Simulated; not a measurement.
This is a single-point calculation with a plane-wave code on InSe as a GaSe-type monolayer; the level of theory is HSE06+SOC. The cell was relaxed beforehand with r2SCAN.

input.yaml:
```yaml
crystal:
  lattice:
    - [4.0372197485, 0.0, 0.0]
    - [-2.0186098743, 3.4963348629, 0.0]
    - [0.0, 0.0, 33.7651760032]
  atoms:
    - { symbol: In, position: [0.3333333333, 0.6666666667, 0.3671853252] }
    - { symbol: In, position: [0.3333333333, 0.6666666667, 0.2843735471] }
    - { symbol: Se, position: [0.6666666667, 0.3333333333, 0.404573509] }
    - { symbol: Se, position: [0.6666666667, 0.3333333333, 0.2469853633] }
  periodic: [true, true, false]
kpoints:
  mp_grid: { grid: [6, 6, 1] }
  band_path:
    path:
      - [0.0, 0.0, 0.0]
      - [0.5, 0.0, 0.0]
      - [0.3333333333, 0.3333333333, 0.0]
      - [-0.09375, 0.177083, 0.0]
    npoints: 1
hamiltonian:
  xc: hse06
scf:
  occupations: { method: fixed }
  n_extra_bands: 10
magnetization:
  noncollinear: true
  spin_orbit: true
output:
  eigenvalues: true
```

It took 3.8 min on 1 × NVIDIA H100 80GB HBM3 with 2 threads of AMD EPYC 7R13 Processor (Zen 3), with other jobs on the host, load about 4.8 per core; peak host memory 3.3 GiB.

Q: What does the program print?

A: What the program printed (shortened):
```
Pseudopotential: In, paw_fr, valence charge 13, recommended cutoff 420 eV (normal)
Pseudopotential: Se, paw_fr, valence charge 16, recommended cutoff 420 eV (normal)
Functional definition: HSE06
  parameter a = 0.25
  parameter omega = 0.11/bohr
  exchange = pbe_x - a*pbe_x_sr(omega) + a*exact_x_sr(omega)
  correlation = pbe_c
Crystal: 4 atoms, lattice volume = 476.611 Å³
Basis set: ecut = 420 eV, 9341 PW (Γ)
Bands: 68, of which v1, the nominal top of the filled ones, is band 58 counted from 1 (57 counted from 0)
Symmetry: 12 space group operations + 12 with time reversal
Magnetic group: BNS 187.210 (UNI 1440)
k-points: 7 of 36 (time reversal used)
[warm-up without exact exchange]
SCF 1 stopped early in 5 iterations: F = -22140.090874 eV  dr2 = 1.24e-4
[exact exchange on]
Exchange kernel: α = 0.2500, screened, ω = 0.2079 Å⁻¹, Wigner–Seitz truncation, v(0) = 1046.7992 eV·Å³, q-mesh 6×6×1
SCF 2 stopped early in 5 iterations: F = -22141.475182 eV  dr2 = 9.74e-6
hybrid outer 1: dexx = +1.698e-2 eV, tail = 1.27e-4 eV
SCF 3 converged in 4 iterations: F = -22141.475308 eV  dr2 = 1.60e-8
hybrid outer 2: dexx = +1.123e-6 eV, tail = 8.18e-8 eV, Δε = 3.25e-3 eV
Magnetization: |M| = 0.0000 μB,  M = (+0.0000, +0.0000, +0.0000) μB
Free energy (F): -22141.475308 eV
Fermi energy:    -6.435310 eV
```
The trailing digits, and the zero of the energies, depend on the potentials and thresholds.

The file bands.tsv (bands near the Fermi energy, numbered from 0, rounded):
```tsv
# k_distance	band_48	band_49	band_50	band_51	band_52	band_53	band_54	band_55	band_56	band_57	band_58	band_59	band_60	band_61	band_62	band_63	band_64	band_65
# fermi_ev = -6.435310
# [0, 0, 0] at k_distance = 0.000000
# [0.5, 0, 0] at k_distance = 0.898539
# [0.3333333333, 0.3333333333, 0] at k_distance = 1.417310
# [-0.09375, 0.177083, 0] at k_distance = 2.357212
# levels_relative_to = fermi_ev
0.000	-0.854	-0.854	-0.830	-0.830	-0.533	-0.533	-0.450	-0.450	-0.022	-0.022	2.280	2.280	3.499	3.499	5.630	5.630	6.007	6.007
0.899	-2.806	-2.806	-1.936	-1.936	-1.718	-1.718	-1.656	-1.656	-1.001	-1.001	2.889	2.889	3.100	3.100	4.935	4.935	5.285	5.285
1.417	-3.529	-3.465	-3.226	-3.125	-2.065	-1.991	-1.567	-1.510	-1.233	-1.129	3.166	3.183	3.924	4.065	4.771	4.866	5.862	5.948
2.357	-1.828	-1.821	-1.587	-1.576	-1.020	-1.010	-0.916	-0.899	0.000	0.013	3.209	3.231	4.504	4.519	4.773	4.793	5.999	6.000
```
In order the rows are Γ, M, K, (-0.094, 0.177, 0).

With HSE06+SOC the valence top lies at k = (-0.094, 0.177, 0) and the conduction bottom at Γ, 2.27 eV higher; the smallest vertical gap, at Γ, is 2.30 eV. The gap is the least over the mesh and the extra points.

Simulation only: non-magnetic, and no claim that this is the phase found in nature.

The meshes of the hybrids are coarse, so their gaps aren't converged to the digits shown.
